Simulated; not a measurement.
## Formation energy of LaHg₂ (AlB2-type structure)

The computed numbers are results of PBEsol, scalar-relativistic (no spin polarisation) in a plane-wave PAW code at 420 eV, 8×8×8 k-mesh, Gaussian smearing of 0.05 eV. The datasets are the program's generated set soft_2.

The start was a prototype's sites filled with these elements; the Crystallography Open Database holds the compound in this structure.

Symmetry: P6/mmm, No. 191, hexagonal system. Conventional cell: a = 5.003 Å, b = 5.003 Å, c = 3.475 Å, α = 90.00°, β = 90.00°, γ = 120.00°. La (site symmetry 6/mmm) is surrounded by 12 Hg at 3.37 Å and 2 La at 3.48 Å. Hg (site symmetry -6m2) has 3 Hg at 2.89 Å as nearest neighbours. (Shells end 15 % past the nearest neighbour.)

The elements were computed in their standard states with the same datasets, cutoff and functional. Absolute energies hang on the potentials; compare differences alone.

Energy of the relaxed cell (3 atoms, smearing extrapolated to zero): -33499.062 eV. Elements, in eV/atom: La -6161.275, Hg -13668.015.

Problem. What is the formation energy?

Solution. [-33499.062 − (1 × -6161.275 + 2 × -13668.015)] / 3 = -0.59 eV/atom, or -56 kJ per mole of atoms.

The value is for 0 K, without zero-point energy. A negative value shows stability against the elements alone, not against other compounds or structures.

The calculation's cell holds 51 valence electrons, an odd number. Without magnetic order each band takes two, so one stays part-filled and the crystal must be a metal. (Only strong correlation, outside this picture, could make a Mott insulator of it.)

Spin–orbit coupling, which matters for such heavy elements, is left out.

Timing: the PBEsol single point behind this (3 atoms in its input) took 16 s (wall time) on 4 threads of Arm Neoverse N1, with a peak memory of 0.62 GiB. The command was `dft run input.yaml --threads 4 --pin off --max-ram 4096MiB --backend cpu --events-out ev --progress --plain --runs-dir out`. The host was shared, and the program was a development build.
